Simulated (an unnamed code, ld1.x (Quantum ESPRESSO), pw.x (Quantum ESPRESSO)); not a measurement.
# Mo: does the TM potential hold in the solid?

- Element: molybdenum
- Generator: ld1.x (Quantum ESPRESSO) 7.5
- Type: norm-conserving Troullier–Martins (Kleinman–Bylander form)
- Functional: PBE
- Relativity: scalar-relativistic
- Frozen core: [Kr]
- Valence charge: 6
- Reference configuration: 4d5 5s1 5p0
- Partial waves: 5s (bound): rc 2.45 bohr; 5p (bound, empty): rc 3.65 bohr; 4d (bound): rc 2.05 bohr
- Local potential: the d channel
- Core correction: none

Atomic tests: cutoffs needed: 40 Ry and 45 Ry (the cutoffs (Ry, on a coarse ladder) from which the occupation-weighted sum of valence levels, in a spherical-Bessel basis at the reference potential, stays within 10 and 1 mRy of its value at 400 Ry); ghost test: ghost states, extra bound levels that the all-electron valence spectrum of the same l lacks: s at -65.1 eV, p at -17.9 eV; a true bound ghost makes a file unfit for plane-wave use (spherical-Bessel basis up to 400 Ry, 20 bohr box); configuration tests: 1 of 7 tests not solved or not reliable.

Crystal test: bcc Mo in pw.x 7.5, no spin, 15³ k-points, Fermi–Dirac smearing 0.01 Ry, cutoffs 55/220 Ry. The reference is all-electron LAPW (unnamed code) with the same functional, mesh and smearing; V0 and B0 come from Birch–Murnaghan fits to the pressures at five volumes. Errors are pseudo minus all-electron; Δ is the rms difference of the E(V) curves that follow from these fits, minima aligned, over ±6 % about the mean V0. Mesh and smearing are coarse, so the numbers serve the comparison and aren't converged zero-temperature values; the lattice is a test structure that the element need not adopt.

All-electron: a0 = 3.162 Å (V0 = 15.80 Å³/atom), B0 = 259.2 GPa.

Problem. How far does the potential miss the all-electron equation of state?

Solution. mean pressure error (GPa): +88.58. The pressure does not cross zero within the volumes sampled, so no fit is given. The largest radius (3.65 bohr) exceeds half the bond length (2.59 bohr), so the spheres overlap, which is one possible source of error among others. This is a poor potential for the solid. Note: ghost states, extra bound levels that the all-electron valence spectrum of the same l lacks: s at -65.1 eV, p at -17.9 eV. A true bound ghost makes a file unfit for plane-wave use. Atomic configuration tests: 1 of 7 tests not solved or not reliable.

```csv
V (Å³/atom),P all-electron (GPa),P pseudo (GPa)
15.012,14.82,110.02
15.407,6.93,98.73
15.802,-0.00,88.48
16.197,-6.08,79.19
16.592,-11.41,70.75
```

Problem. At the middle volume, how do free energy and pressure move when the wave cutoff is lowered (ecutrho kept at four times it)?

Solution.

```json
{"cutoff (Ry)": "25", "shift of F (meV/atom)": "+649.6", "shift of P (GPa)": "-26.60"}
{"cutoff (Ry)": "33", "shift of F (meV/atom)": "+105.6", "shift of P (GPa)": "-1.39"}
{"cutoff (Ry)": "44", "shift of F (meV/atom)": "+54.4", "shift of P (GPa)": "+1.36"}
```

Input at the middle volume:

```
&control
  calculation='scf', prefix='x', pseudo_dir='./', outdir='./tmp', tstress=.true., disk_io='none'
/
&system
  ibrav=0, nat=1, ntyp=1, ecutwfc=55, ecutrho=220, nbnd=10,
  occupations='smearing', smearing='fd', degauss=0.01
/
&electrons
  conv_thr=1e-09, mixing_beta=0.4, electron_maxstep=70
/
ATOMIC_SPECIES
Mo 1.0 Mo.UPF
CELL_PARAMETERS angstrom
  -1.58082582 1.58082582 1.58082582
  1.58082582 -1.58082582 1.58082582
  1.58082582 1.58082582 -1.58082582
ATOMIC_POSITIONS crystal
Mo 0.0000 0.0000 0.0000
K_POINTS automatic
15 15 15 0 0 0
```

```bash
pw.x < Mo.scf.in > Mo.scf.out
```

Lines of the output:

```
Message from routine setup:
     using ibrav=0 with symmetry is DISCOURAGED, use correct ibrav instead
     lattice parameter (alat)  =       5.1742  a.u.
     unit-cell volume          =     106.6372 (a.u.)^3
     number of electrons       =         6.00
     number of Kohn-Sham states=           10
     kinetic-energy cutoff     =      55.0000  Ry
     charge density cutoff     =     220.0000  Ry
     scf convergence threshold =      1.0E-09
     Exchange-correlation= PBE
     number of k points=   120  Fermi-Dirac smearing, width (Ry)=  0.0100
     iteration #  1     ecut=    55.00 Ry     beta= 0.40
     total energy              =     -22.50635355 Ry
     estimated scf accuracy    <      13.28976265 Ry
     iteration #  2     ecut=    55.00 Ry     beta= 0.40
     total energy              =     -24.61300118 Ry
     estimated scf accuracy    <       0.81334729 Ry
     iteration #  3     ecut=    55.00 Ry     beta= 0.40
     total energy              =     -24.55560600 Ry
     estimated scf accuracy    <       0.27028499 Ry
     iteration #  4     ecut=    55.00 Ry     beta= 0.40
     total energy              =     -24.54757333 Ry
     estimated scf accuracy    <       0.05042593 Ry
     iteration #  5     ecut=    55.00 Ry     beta= 0.40
     total energy              =     -24.56752870 Ry
     estimated scf accuracy    <       0.06375224 Ry
     iteration #  6     ecut=    55.00 Ry     beta= 0.40
     total energy              =     -24.57170476 Ry
     estimated scf accuracy    <       0.00422574 Ry
     iteration #  7     ecut=    55.00 Ry     beta= 0.40
     total energy              =     -24.57247034 Ry
     estimated scf accuracy    <       0.00008314 Ry
     iteration #  8     ecut=    55.00 Ry     beta= 0.40
     total energy              =     -24.57235164 Ry
     estimated scf accuracy    <       0.00044276 Ry
     iteration #  9     ecut=    55.00 Ry     beta= 0.40
     total energy              =     -24.57236634 Ry
     estimated scf accuracy    <       0.00004395 Ry
     iteration # 10     ecut=    55.00 Ry     beta= 0.40
     total energy              =     -24.57237639 Ry
     estimated scf accuracy    <       0.00000072 Ry
     iteration # 11     ecut=    55.00 Ry     beta= 0.40
     total energy              =     -24.57238141 Ry
     estimated scf accuracy    <       0.00000080 Ry
     iteration # 12     ecut=    55.00 Ry     beta= 0.40
     total energy              =     -24.57237458 Ry
     estimated scf accuracy    <       0.00002386 Ry
     iteration # 13     ecut=    55.00 Ry     beta= 0.40
     total energy              =     -24.57237643 Ry
     estimated scf accuracy    <       0.00000114 Ry
     iteration # 14     ecut=    55.00 Ry     beta= 0.40
     total energy              =     -24.57237675 Ry
     estimated scf accuracy    <       0.00000072 Ry
     iteration # 15     ecut=    55.00 Ry     beta= 0.40
     the Fermi energy is    13.2921 ev
!    total energy              =     -24.57237688 Ry
     estimated scf accuracy    <          6.9E-10 Ry
     smearing contrib. (-TS)   =      -0.00367432 Ry
     The total energy is F=E-TS. E is the sum of the following terms:
     one-electron contribution =      -0.78585210 Ry
     hartree contribution      =       3.72230209 Ry
     xc contribution           =      -5.57712675 Ry
     ewald contribution        =     -21.92802579 Ry
     convergence has been achieved in  15 iterations
          total   stress  (Ry/bohr**3)                   (kbar)     P=      884.85
     Message from routine punch:
     Nothing written, as per user request (disk_io='none')
```

The run at the middle volume (120 k-points, 15 iterations) took about 15 s on one core of a shared host (Neoverse-V1, 32 threads, 247 GiB, load 20).
